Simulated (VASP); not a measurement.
# Si: electron-phonon matrix elements along a path, 4 variants

Si, Fd-3m (no. 227), 2 atoms in the cell. PBE, electron-phonon matrix elements; PAW potentials Si (PBE set).

| Variation | Matrix elements (ELPH_DECOMPOSE) | Coupling from Gamma to X, over all modes and the final bands (meV) | Coupling from Gamma to L, over all modes and the final bands (meV) | Coupling from Gamma to K, over all modes and the final bands (meV) | Coupling from Gamma to W, over all modes and the final bands (meV) | Final bands summed | Time (s) |
|---|---|---|---|---|---|---|---|
| highest valence state at Gamma | VDPR | 301 | 346 | 296 | 287 | 4 | 1318 |
| lowest conduction state at Gamma | VDPR | 263 | 335 | 258 | 265 | 4 | 1318 |
| highest valence state at Gamma, pseudo matrix elements | VDQ | 290 | 337 | 285 | 275 | 4 | 1318 |
| lowest conduction state at Gamma, pseudo matrix elements | VDQ | 266 | 335 | 259 | 266 | 4 | 1318 |

Limits: Values that sum over different numbers of final bands can't be compared.

## Input of the first row

INCAR.step1:
```
SYSTEM = Si
  PREC = Accurate
  ENCUT = 320
  EDIFF = 1E-8
  LREAL = .FALSE.
  LASPH = .TRUE.
  LWAVE = .FALSE.
  LCHARG = .FALSE.
  ALGO = Normal
  NELM = 100
  ISMEAR = 0
  SIGMA = 0.01
  EFERMI = MIDGAP
  GGA = PE
  IBRION = 2
  ISIF = 3
  NSW = 60
  EDIFFG = -0.001
```

INCAR.step2:
```
SYSTEM = Si
  PREC = Accurate
  ENCUT = 320
  EDIFF = 1E-6
  LREAL = .FALSE.
  LASPH = .TRUE.
  LWAVE = .FALSE.
  LCHARG = .FALSE.
  ALGO = Normal
  NELM = 100
  ISMEAR = 0
  SIGMA = 0.01
  EFERMI = MIDGAP
  GGA = PE
  IBRION = 6
  NFREE = 2
  POTIM = 0.015
  NSW = 1
  ELPH_POT_GENERATE = .TRUE.
  ELPH_POT_LATTICE = 0.0000000000 2.7333846027 2.7333846027 2.7333846027 0.0000000000 2.7333846027 2.7333846027 2.7333846027 0.0000000000
  KPAR = 2
```

INCAR.step3:
```
SYSTEM = Si
  PREC = Accurate
  ENCUT = 320
  EDIFF = 1E-8
  LREAL = .FALSE.
  LASPH = .TRUE.
  LWAVE = .FALSE.
  LCHARG = .FALSE.
  ALGO = Normal
  NELM = 100
  ISMEAR = 0
  SIGMA = 0.01
  EFERMI = MIDGAP
  GGA = PE
  ELPH_RUN = .TRUE.
  ELPH_DRIVER = MELS
  ELPH_DECOMPOSE = VDPR
  ELPH_SELFEN_IKPT = 1
  ELPH_SELFEN_BAND_START = 1
  ELPH_SELFEN_BAND_STOP = 4
  ELPH_NBANDS = 4
  ELPH_IGNORE_IMAG_PHONONS = .TRUE.
```

KPOINTS.step1:
```
k-points
0
Gamma
  10 10 10
```

KPOINTS.step2:
```
Automatic mesh
0
Gamma
  2 2 2
  0 0 0
```

KPOINTS.step3:
```
k-points
0
Gamma
  6 6 6
```

KPOINTS_ELPH:
```
path GXWKGLUWLK,UX
11
line-mode
reciprocal
 0.0000000000  0.0000000000  0.0000000000  G
 0.5000000000  0.0000000000  0.5000000000  X

 0.5000000000  0.0000000000  0.5000000000  X
 0.5000000000  0.2500000000  0.7500000000  W

 0.5000000000  0.2500000000  0.7500000000  W
 0.3750000000  0.3750000000  0.7500000000  K

 0.3750000000  0.3750000000  0.7500000000  K
 0.0000000000  0.0000000000  0.0000000000  G

[... 8 lines left out ...]

 0.5000000000  0.2500000000  0.7500000000  W
 0.5000000000  0.5000000000  0.5000000000  L

 0.5000000000  0.5000000000  0.5000000000  L
 0.3750000000  0.3750000000  0.7500000000  K

 0.6250000000  0.2500000000  0.6250000000  U
 0.5000000000  0.0000000000  0.5000000000  X
```

POSCAR.step1:
```
Si
1.0
    0.0000000000      2.7218511865      2.7218511865
    2.7218511865      0.0000000000      2.7218511865
    2.7218511865      2.7218511865      0.0000000000
Si
2
Direct
    0.5000000000      0.5000000000      0.5000000000
    0.7500000000      0.7500000000      0.7500000000
```

POSCAR.step2:
```
Si
 1.0000000000000000
     0.0000000000000000    8.2001538081216232    8.2001538081216232
     8.2001538081216232    0.0000000000000000    8.2001538081216232
     8.2001538081216232    8.2001538081216232    0.0000000000000000
 Si
  54
Direct
  0.1666666666666667  0.1666666666666667  0.1666666666666667
  0.1666666666666667  0.1666666666666667  0.4999999999999999
  0.1666666666666667  0.1666666666666667  0.8333333333333334
  0.1666666666666666  0.4999999999999998  0.1666666666666667
  0.1666666666666668  0.5000000000000000  0.4999999999999998
  0.1666666666666667  0.5000000000000000  0.8333333333333334
  0.1666666666666667  0.8333333333333334  0.1666666666666667
  0.1666666666666665  0.8333333333333334  0.5000000000000000
  0.1666666666666667  0.8333333333333334  0.8333333333333334
  0.4999999999999998  0.1666666666666666  0.1666666666666667
  0.5000000000000000  0.1666666666666668  0.4999999999999998
  0.5000000000000000  0.1666666666666667  0.8333333333333334
  0.4999999999999999  0.4999999999999999  0.1666666666666667
  0.4999999999999999  0.4999999999999999  0.4999999999999999
  0.4999999999999999  0.4999999999999999  0.8333333333333335
  0.4999999999999999  0.8333333333333334  0.1666666666666667
  0.5000000000000000  0.8333333333333336  0.4999999999999998
  0.5000000000000000  0.8333333333333334  0.8333333333333334
  0.8333333333333334  0.1666666666666667  0.1666666666666667
  0.8333333333333334  0.1666666666666665  0.5000000000000000
  0.8333333333333334  0.1666666666666667  0.8333333333333334
  0.8333333333333334  0.4999999999999999  0.1666666666666667
  0.8333333333333336  0.5000000000000000  0.4999999999999998
  0.8333333333333334  0.5000000000000000  0.8333333333333334
  0.8333333333333334  0.8333333333333334  0.1666666666666667
  0.8333333333333334  0.8333333333333334  0.5000000000000000
  0.8333333333333334  0.8333333333333334  0.8333333333333334
  0.2500000000000000  0.2500000000000000  0.2500000000000000
  0.2500000000000000  0.2500000000000000  0.5833333333333334
  0.2500000000000000  0.2500000000000000  0.9166666666666666
  0.2500000000000000  0.5833333333333334  0.2500000000000000
  0.2500000000000000  0.5833333333333334  0.5833333333333334
  0.2500000000000000  0.5833333333333334  0.9166666666666666
  0.2500000000000000  0.9166666666666666  0.2500000000000000
  0.2500000000000000  0.9166666666666666  0.5833333333333334
  0.2500000000000000  0.9166666666666666  0.9166666666666666
  0.5833333333333334  0.2500000000000000  0.2500000000000000
  0.5833333333333334  0.2500000000000000  0.5833333333333334
  0.5833333333333334  0.2500000000000000  0.9166666666666666
  0.5833333333333334  0.5833333333333334  0.2500000000000000
  0.5833333333333334  0.5833333333333334  0.5833333333333334
  0.5833333333333334  0.5833333333333334  0.9166666666666666
  0.5833333333333334  0.9166666666666666  0.2500000000000000
  0.5833333333333334  0.9166666666666666  0.5833333333333334
  0.5833333333333334  0.9166666666666666  0.9166666666666666
  0.9166666666666666  0.2500000000000000  0.2500000000000000
  0.9166666666666666  0.2500000000000000  0.5833333333333334
  0.9166666666666666  0.2500000000000000  0.9166666666666666
  0.9166666666666666  0.5833333333333334  0.2500000000000000
  0.9166666666666666  0.5833333333333334  0.5833333333333334
  0.9166666666666666  0.5833333333333334  0.9166666666666666
  0.9166666666666666  0.9166666666666666  0.2500000000000000
  0.9166666666666666  0.9166666666666666  0.5833333333333334
  0.9166666666666666  0.9166666666666666  0.9166666666666666
```

Commands (each step's output is kept before the next begins):
```
cat potpaw_PBE.64/Si/POTCAR > POTCAR
cp INCAR.step1 INCAR
cp KPOINTS.step1 KPOINTS
cp POSCAR.step1 POSCAR
mpirun -np 4 vasp_std > vasp.out
cp CONTCAR POSCAR
cp INCAR.step2 INCAR
cp KPOINTS.step2 KPOINTS
cp POSCAR.step2 POSCAR
mpirun -np 4 vasp_std > vasp.out
cp CONTCAR_ELPH POSCAR
cp INCAR.step3 INCAR
cp KPOINTS.step3 KPOINTS
mpirun -np 4 vasp_std > vasp.out
```

Changes of the last row against the first:
```
(step 3)
- ELPH_DECOMPOSE = VDPR
- ELPH_SELFEN_BAND_STOP = 4
- ELPH_NBANDS = 4
+ ELPH_DECOMPOSE = VDQ
+ ELPH_SELFEN_BAND_STOP = 8
+ ELPH_NBANDS = 8
```

VASP 6.6.1 took 1318 s on 4 cores (Intel Xeon Platinum 8488C (Sapphire Rapids)), a shared host.
